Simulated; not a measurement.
The calculation used an electronic-structure code, DFT PBE, scalar-relativistic, plane waves, PAW. Settings: cutoff 420 eV, Γ-centred meshes spaced at most about 0.3 Å⁻¹, and about 0.25 Å⁻¹ or finer for metals (2π included), Gaussian smearing. No spin polarisation.

Temperature and zero-point effects are left out.

**Question.** Which of these relaxed structures of Ti₅Si₂Te is the lowest in energy?
A. Space group I4/mcm (No. 140), tetragonal, a = 6.599 Å, c = 12.113 Å. Around Ti on a site of symmetry m lie 3 Si at 2.57–2.61 Å, 2 Te at 2.79 Å and 4 Ti at 3.01–3.07 Å; Ti on a site of symmetry 4/m has 4 Si at 2.58 Å, 8 Ti at 3.01 Å and 2 Te at 3.03 Å; around Si lie 1 Si at 2.47 Å and 8 Ti at 2.57–2.61 Å; Te has 8 Ti at 2.79 Å and 2 Ti at 3.03 Å.
B. Space group R-3m (No. 166), trigonal, a = 4.234 Å, c = 27.823 Å. Ti on a site of symmetry -3m has 6 Ti at 2.68 Å, 6 Si at 2.90 Å and 2 Ti at 2.90 Å; Ti on a site of symmetry 3m is surrounded by 3 Si at 2.79 Å, 4 Ti at 2.90–3.04 Å and 3 Te at 3.00 Å; Si is surrounded by 3 Ti at 2.49 Å, 7 Ti at 2.66–2.90 Å and 1 Te at 3.07 Å; around Te lie 6 Ti at 3.00 Å and 2 Si at 3.07 Å; 1 more site not described.
C. Space group Cmcm (No. 63), orthorhombic, a = 13.461 Å, b = 7.630 Å, c = 5.183 Å. Ti on a site of symmetry 2 is surrounded by 2 Ti at 2.59 Å, 4 Si at 2.66–2.67 Å, 2 Te at 2.82 Å, 2 Ti at 3.00 Å, 2 Ti at 3.25 Å and 2 Ti at 3.46 Å; Ti on a site of symmetry m2m has 2 Si at 2.66 Å, 2 Te at 2.88 Å, 2 Ti at 3.07 Å, 1 Te at 3.22 Å, 4 Ti at 3.27 Å and 4 Ti at 3.46 Å; Si has 9 Ti at 2.51–2.79 Å and 2 Si at 3.06 Å; Te is surrounded by 8 Ti at 2.70–2.88 Å, 1 Ti at 3.22 Å and 2 Te at 3.25 Å; 1 more site not described.

**Answer.** A. The next of these, C, lies 74 meV/atom higher. Counting Si or Te atoms around Ti (for each partner element, those within 1.25 times its shortest distance or 1.15 times the sum of covalent radii, where it is the nearest in units of that sum or under 1.3; a slash parts the counts of unlike sites): A has Ti 5/6; C has Ti 5/6; B has Ti 4/6. A holds Si–Si pairs (shortest 2.47 Å) (bonds between like non-metal atoms; other contacts aren't counted). All come from invented guesses.

These runs have no spin–orbit coupling, which can matter for Te. Cells relaxed within their symmetry can be saddle points. Some candidate types were left out of the draw beforehand, so a known form may be missing.
